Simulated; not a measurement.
# What a trial cell of AuCl₂F relaxes into

Method: DFT PBE, scalar-relativistic, plane waves, PAW. Cutoff 420 eV, Gaussian smearing, Γ-centred meshes. Cell and atoms relax first on a coarse mesh, the cell is then made exact in the group found at 0.06 to 0.08 Å, and last on a converged mesh; the steps can't lower the symmetry of their start. No spin polarisation.

Recipe of this trial structure of AuCl₂F: random cell by space group and Wyckoff sites (Cmme, No. 67). Its size is a rough estimate.

```cif
data_structure
_symmetry_space_group_name_H-M 'P 1'
_symmetry_Int_Tables_number 1
_cell_length_a 5.1211
_cell_length_b 5.1211
_cell_length_c 6.6467
_cell_angle_alpha 90.000
_cell_angle_beta 90.000
_cell_angle_gamma 93.084
_cell_volume 174.06
loop_
_atom_site_label
_atom_site_type_symbol
_atom_site_fract_x
_atom_site_fract_y
_atom_site_fract_z
_atom_site_occupancy
Au1 Au 0.00000 0.00000 0.50000 1
Au2 Au 0.50000 0.50000 0.50000 1
Cl1 Cl 0.50723 0.49277 0.19739 1
Cl2 Cl 0.99277 0.00723 0.19739 1
Cl3 Cl 0.49277 0.50723 0.80261 1
Cl4 Cl 0.00723 0.99277 0.80261 1
F1 F 0.25000 0.75000 0.40830 1
F2 F 0.75000 0.25000 0.59170 1
```

Energies over the elements count from the elements' standard structures at the same level (Cl₂, F₂ as molecules), with no fitted energy shifts.

Problem. Where does the relaxation end?

Solution. The symmetry goes from Cmme (No. 67) to Pmmm (No. 47), and the primitive cell from 8 to 4 atoms. The volume per atom grows by 30.7 %, from 21.8 to 28.4 Å³. The shortest distance goes from 1.96 Å (Au–F) to 2.11 Å (Au–F). The end is written in a standard setting, so origin, axes and order of atoms can differ from the start's. Conventional cell: a = 3.262 Å, b = 4.215 Å, c = 8.269 Å. Au is surrounded by 2 F at 2.11 Å and 2 Cl at 2.28 Å; around Cl lies 1 Au at 2.28 Å; F is surrounded by 2 Au at 2.11 Å.

```
Au Cl F
1.0
     3.26246    0.00000    0.00000
     0.00000    4.21527    0.00000
     0.00000    0.00000    8.26863
Au Cl F
1 2 1
Direct
  0.00000 0.00000 0.50000
  0.00000 0.00000 0.22447
  0.00000 0.00000 0.77553
  0.00000 0.50000 0.50000
```

Problem. Give its energy and gap.

Solution. The energy over the elements is −0.40 eV/atom and the gap on the 6×6×4 mesh of the 8-atom cell is 0 eV (a metal).

A negative formation energy is needed for stability but isn't enough: competing phases decide.

The last run used Gaussian smearing of 0.10 eV. No dispersion correction is applied, so the spacing and binding between layers, chains or molecules are poorly described. These runs have no spin–orbit coupling, which can matter for Au. The cell is a metal run without spin, though a test with spin on the coarse mesh kept 0.7 μB a cell, so a magnetic state probably lies lower. A later test with randomly moved atoms came back to the same energy, though modes that don't fit the test's cell weren't probed.

Wall times with 8 atoms in the input, where recorded: PBE single point (2 runs), 24 to 25 s each; PBE cell relaxation (2 runs), 35 s to 2.6 min each. They ran on one thread of Intel Xeon 6975P-C (Granite Rapids). Launch command: `dft run input.yaml --threads 1 --pin off --max-ram 2560MiB --backend cpu --events-out ev --progress --plain --runs-dir out`. The times give a sense of scale, and aren't a controlled comparison. The hosts were shared with other jobs. The program was a development build.
